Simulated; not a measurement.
Ta5Si3 under strain — 181Ta nuclear quadrupole resonance

Cell: a structure deposited in the COD, relaxed with PBE at fixed cell and then changed (z compressed by 2 %, ions relaxed).

```cif
data_structure
_symmetry_space_group_name_H-M 'P 1'
_symmetry_Int_Tables_number 1
_cell_length_a 7.4217
_cell_length_b 7.4217
_cell_length_c 7.4217
_cell_angle_alpha 127.914
_cell_angle_beta 127.914
_cell_angle_gamma 76.765
_cell_volume 247.09
loop_
_atom_site_label
_atom_site_type_symbol
_atom_site_fract_x
_atom_site_fract_y
_atom_site_fract_z
_atom_site_occupancy
Ta1 Ta 0.81468 0.31468 0.82882 1
Ta2 Ta 0.31468 0.48586 0.50000 1
Ta3 Ta 0.48586 0.98586 0.17118 1
Ta4 Ta 0.98586 0.81468 0.50000 1
Ta5 Ta 0.68532 0.51414 0.50000 1
Ta6 Ta 0.18532 0.68532 0.17118 1
Ta7 Ta 0.01414 0.18532 0.50000 1
Ta8 Ta 0.51414 0.01414 0.82882 1
Ta9 Ta 0.00000 0.00000 0.00000 1
Ta10 Ta 0.50000 0.50000 0.00000 1
Si11 Si 0.25000 0.25000 0.00000 1
Si12 Si 0.75000 0.75000 0.00000 1
Si13 Si 0.86988 0.36988 0.23976 1
Si14 Si 0.36988 0.13012 0.50000 1
Si15 Si 0.13012 0.63012 0.76024 1
Si16 Si 0.63012 0.86988 0.50000 1
```

Atom numbers follow the list; atoms alike are taken as one site, whose name carries the number of the first.

Method: Kohn–Sham DFT, PBE, plane waves and PAW, scalar-relativistic, 420 eV cutoff, Γ-centred 8×8×8 k-points, Fermi–Dirac smearing 0.05 eV.

181Ta: I = 7/2, Q = 3170 mb (year-2017 value). Static lattice, zero field.

Sites with a gradient: Ta1 (atoms 1, 2, 3, 4, 5, 6, …; 5 Si at 2.58–2.70 Å, 6 Ta at 2.81–3.16 Å; also 5 Ta at 3.44–3.50 Å); Ta9 (atoms 9, 10; 6 Si at 2.56–2.91 Å, 8 Ta at 3.00 Å).

**Question.** The simulated spectrum has lines at 52.7, 105.4, 106.8, 128.7, 158.1, 165.3, 235.5 MHz. Sort them into the sets that belong together, and say which site each set most likely comes from.

**Answer.** For I = 7/2 and η = 0 the lines are |C_Q|/14 times 1, 2 and 3; η shifts the lowest up most. At large η the states mix, and weaker lines appear at sums of the main ones; lines under 5 % of the strongest are left out. Ta1: 106.8, 128.7, 165.3, 235.5 MHz (|C_Q| = 822 MHz, η = 0.76). Ta9: 52.7, 105.4, 158.1 MHz (|C_Q| = 738 MHz, η = 0.00).

The sites follow from the calculation. An axis of threefold or higher order runs through Ta9, so V_zz lies along it and η is zero.

With no gap above 0.1 eV, as in a metal, the gradients converge slowly in k; expect changes of a tenth or more on a denser mesh. Without spin–orbit coupling the gradients at and beside Ta can be off by some per cent, at some sites by more. With these PAW files V_zz is typically within 2 to 3 % of all-electron values, but misses above 10 % occur on Ta. At this changed cell the PBE pressure is 9 GPa.

The relaxation (3 steps) took 44 s of wall time (2.8 min of CPU time) and 1.7 GiB at its peak, on 4 threads of Intel Xeon Platinum 8488C (Sapphire Rapids) (x86_64; 16 cores open to the job, memory cap 8.0 GiB, no GPU), a shared host with a load of 0.3 a core.
